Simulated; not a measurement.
The numbers come from plane-wave PAW DFT: r2SCAN, no spin polarisation, 500 eV, 6×6×6 Γ-centred k points, tetrahedron occupations. Nothing was relaxed.

Computed maps in the lattice plane spanned by b (left to right, 4.21 Å, 13 points from zero) and c (bottom to top, 4.21 Å, 13 points from zero), 90° apart, at height 0.000 along a. The fields are smooth PAW ones with compensation charges, not the true ones near nuclei.

Valence density. Digits on a logarithmic scale: 0 up to 0.03 e/Å³, each further digit a factor of 1.6, 9 from 1.3 e/Å³ up:
```
8898544445898
9987544445789
8875566665578
5555689986555
4446899998644
3446999999644
3446999999644
4446899998644
5555689986555
8875566665578
9987544445789
8898544445898
7898543345898
```

Task: The cell is ThRh3. Which atoms lie within 0.2 Å of this plane, and where (fractions of b and c)?

Result: Th at (0.00, 0.00), Rh at (0.50, 0.50). The whole cell:
```
CELL_PARAMETERS angstrom
4.20946 0.00000 0.00000
0.00000 4.20946 0.00000
0.00000 0.00000 4.20946
ATOMIC_POSITIONS crystal
Th 0.00000 0.00000 0.00000
Rh 0.00000 0.50000 0.50000
Rh 0.50000 0.00000 0.50000
Rh 0.50000 0.50000 0.00000
```

Origin: a known structure type with other elements, at an estimated volume, so it need not be a known compound. Caveats: empty levels are not fully converged.

Time and hardware: the run behind this (4 atoms in its input) took 20 s of wall time on one thread (processor not recorded). The program was a development build.
